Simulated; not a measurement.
Below is a relaxed structure of SnGe5Te6. The cell was found from a structure generator's guess, not taken from experiment.

Level of theory: DFT PBE, scalar-relativistic, plane waves, PAW. Cutoff 420 eV, Γ-centred mesh, Gaussian smearing, no spin polarisation.

```yaml
crystal:
  lattice:
    - [4.30513, 0.00000, 0.00000]
    - [0.00000, 4.30513, 0.00000]
    - [0.00000, 0.00000, 18.24031]
  atoms:
    - { symbol: Sn, position: [0.50000, 0.50000, 0.50000] }
    - { symbol: Ge, position: [0.00000, 0.00000, 0.00000] }
    - { symbol: Ge, position: [0.50000, 0.50000, 0.16478] }
    - { symbol: Ge, position: [0.00000, 0.00000, 0.32912] }
    - { symbol: Ge, position: [0.00000, 0.00000, 0.67088] }
    - { symbol: Ge, position: [0.50000, 0.50000, 0.83522] }
    - { symbol: Te, position: [0.00000, 0.00000, 0.16570] }
    - { symbol: Te, position: [0.50000, 0.50000, 0.32698] }
    - { symbol: Te, position: [0.00000, 0.00000, 0.50000] }
    - { symbol: Te, position: [0.50000, 0.50000, 0.67302] }
    - { symbol: Te, position: [0.00000, 0.00000, 0.83430] }
    - { symbol: Te, position: [0.50000, 0.50000, 0.00000] }
```

Energies over the elements count from the elements' standard structures at the same level, with no fitted energy shifts. The references include grey tin.

Question: What space group does it have?

Answer: P4/mmm (No. 123), with Sn and Ge ordered on rock salt sites. Conventional cell: a = 4.305 Å, c = 18.240 Å. Sn is surrounded by 6 Te at 3.04–3.16 Å; Ge on a site of symmetry 4/mmm is surrounded by 6 Te at 3.02–3.04 Å; Ge on a site of symmetry 4mm has 6 Te at 2.96–3.04 Å; Te on a site of symmetry 4mm has 6 Ge at 2.98–3.04 Å; 4 more sites not described.

Question: How far does it lie from the elements in energy?

Answer: −0.09 eV/atom. A negative formation energy is needed for stability but isn't enough: competing phases decide.

Question: Is it a metal?

Answer: There is no gap on the 10×10×2 mesh, but valence and conduction bands meet within 0.015 eV, so at this level it has a zero gap rather than a metal's Fermi surface.

The last run used a 10×10×2 mesh (in the run's order of axes) for its 12-atom cell and Gaussian smearing of 0.10 eV. Spin–orbit coupling, which can matter for Te, is left out. The zero gap may come from the functional, which often closes small gaps. The reference form of Te is held partly by dispersion forces, which this level lacks. A structure relaxed within its symmetry needn't be a true minimum.

Wall-clock times with 12 atoms in the input, where recorded: PBE single point, 28 s; PBE cell relaxation (3 runs), 2 to 13 min each. They ran on one thread of Intel Xeon at 2.5 GHz (Skylake/Cascade Lake). Launch command: `dft run input.yaml --threads 1 --pin off --max-ram 2560MiB --backend cpu --events-out ev --progress --plain --runs-dir out`. Each time covers all that its run computed. The hosts were shared, and the program was a development build.
